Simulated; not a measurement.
PdPt₃S₈: stable or not

The structure comes from a generated guess, relaxed at this level; another structure or a mixture of phases may lie lower.

Method: DFT PBE, scalar-relativistic, plane waves, PAW. Cutoff 420 eV, Γ-centred 6×8×2 mesh (12-atom cell), Gaussian smearing of 0.02 eV, no spin polarisation.

```cif
data_structure
_symmetry_space_group_name_H-M 'P 1'
_symmetry_Int_Tables_number 1
_cell_length_a 6.1878
_cell_length_b 3.5728
_cell_length_c 12.6363
_cell_angle_alpha 90.000
_cell_angle_beta 90.048
_cell_angle_gamma 90.000
_cell_volume 279.36
loop_
_atom_site_label
_atom_site_type_symbol
_atom_site_fract_x
_atom_site_fract_y
_atom_site_fract_z
_atom_site_occupancy
Pd1 Pd 0.00000 0.00000 0.50000 1
Pt1 Pt 0.00000 0.00000 0.00000 1
Pt2 Pt 0.50000 0.50000 0.00000 1
Pt3 Pt 0.50000 0.50000 0.50000 1
S1 S 0.33350 0.00000 0.09731 1
S2 S 0.33438 0.00000 0.59734 1
S3 S 0.83351 0.50000 0.09730 1
S4 S 0.83269 0.50000 0.59736 1
S5 S 0.16731 0.50000 0.40264 1
S6 S 0.16649 0.50000 0.90270 1
S7 S 0.66562 0.00000 0.40266 1
S8 S 0.66650 0.00000 0.90269 1
```

Energies over the elements count from the elements' standard structures at the same level, with no fitted energy shifts.

Q: These tests were run: energy against the elements; phonons on a 1×2×1 q mesh. What do they show?

A:

| test | result |
| --- | --- |
| energy against the elements | −0.326 eV/atom |
| phonons on a 1×2×1 q mesh | no imaginary mode on the mesh |

It fails none of these tests. Whether a mixture of other phases lies lower isn't tested here.

Weakly bound directions are ill-defined at this level, which has no dispersion term. These runs have no spin–orbit coupling, which can matter for Pt. The reference form of S is held partly by dispersion forces, which this level lacks. The run for the phonons used a 6×8×2 k mesh.

Wall time of the runs, where recorded: PBE single point (12 atoms), 14 s; PBE cell relaxation (3 runs, 12 atoms), 50 s to 3.6 min each; PBE phonon run, 45 min. They ran on 4 threads of Intel Xeon at 2.7 GHz. Launch command: `dft run input.yaml --threads 4 --pin off --max-ram 8192MiB --backend cpu --events-out ev --progress --plain --runs-dir out`. Each time covers all that its run computed. The hosts were shared, so the times are rough. The program was a development build.
